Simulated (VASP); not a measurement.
From VASP inputs to the unnamed code: GaP (strained zincblende)

INCAR

```
SIGMA = 0.02
LELF = .TRUE.
ISIF = 2
NELM = 120
LREAL = .FALSE.
LWAVE = .FALSE.
NBANDS = 16
EDIFF = 1E-7
LASPH = .TRUE.
IBRION = -1
GGA = PE
ENCUT = 520
NSW = 0
PREC = Accurate
LCHARG = .TRUE.
ISMEAR = -1
```

KPOINTS

```
KPOINTS created by Atomic Simulation Environment
0
Gamma
8 8 8
0 0 0
```

KPOINTS_OPT

```
special points
6
Reciprocal
0.0000000000 0.0000000000 0.0000000000 1
-0.5000000000 -0.5000000000 0.0000000000 1
-0.3750000000 -0.3750000000 0.2500000000 1
-0.3750000000 0.0000000000 0.3750000000 1
0.0000000000 0.0000000000 0.5000000000 1
-0.5000000000 -0.2500000000 0.2500000000 1
```

POSCAR

```
Ga P
 1.0000000000000000
     0.0363386573000000    2.7617379518999998    2.7617379518999998
     2.7617379518999998    0.0363386573000000    2.7617379518999998
     2.7617379518999998    2.7617379518999998    0.0363386573000000
 Ga  P
   1   1
Cartesian
  0.0043580639329676  0.0043580639329676  0.0043580639329676
  1.3855955763420322  1.3855955763420322  1.3855955763420322
```

VASP ran with the recommended PBE PAW datasets (18 valence electrons in the cell).

Q: Translate these files to an unnamed-code input.

A: 

```yaml
crystal:
  lattice:
    - [0.0363386573, 2.7617379519, 2.7617379519]
    - [2.7617379519, 0.0363386573, 2.7617379519]
    - [2.7617379519, 2.7617379519, 0.0363386573]
  atoms:
    - { symbol: Ga, position: [0.0007838506, 0.0007838506, 0.0007838506] }
    - { symbol: P, position: [0.2492161494, 0.2492161494, 0.2492161494] }
kpoints:
  mp_grid: { grid: [8, 8, 8] }
  band_path:
    path:
      - [0.0, 0.0, 0.0]
      - [-0.5, -0.5, 0.0]
      - [-0.375, -0.375, 0.25]
      - [-0.375, 0.0, 0.375]
      - [0.0, 0.0, 0.5]
      - [-0.5, -0.25, 0.25]
    npoints: 1
hamiltonian:
  xc: pbe
scf:
  occupations: { method: fermi_dirac, width: 0.02 }
  n_extra_bands: 4
output:
  forces: true
  stress: true
  eigenvalues: true
  write_density: true
  write_potential: true
  elf: true
  volumetric_format: npy
```

Other inputs would serve too.

```
                              VASP  unnamed
gap between bands v and c  1.50 eV  1.50 eV
         least direct gap  1.59 eV  1.60 eV
                 pressure  0.8 GPa  0.8 GPa
```

Datasets and cutoffs are each program's own. VASP's cell holds 18 valence electrons and the unnamed code's 18. The unnamed code's stress includes a Pulay correction; VASP's doesn't.

Time and hardware: the PBE single point behind this (2 atoms in its input) took 62 s (wall time) on one MPI rank of Intel Xeon Platinum 8488C. Command: `mpirun -np 1 vasp_std`. The host was shared with other jobs.
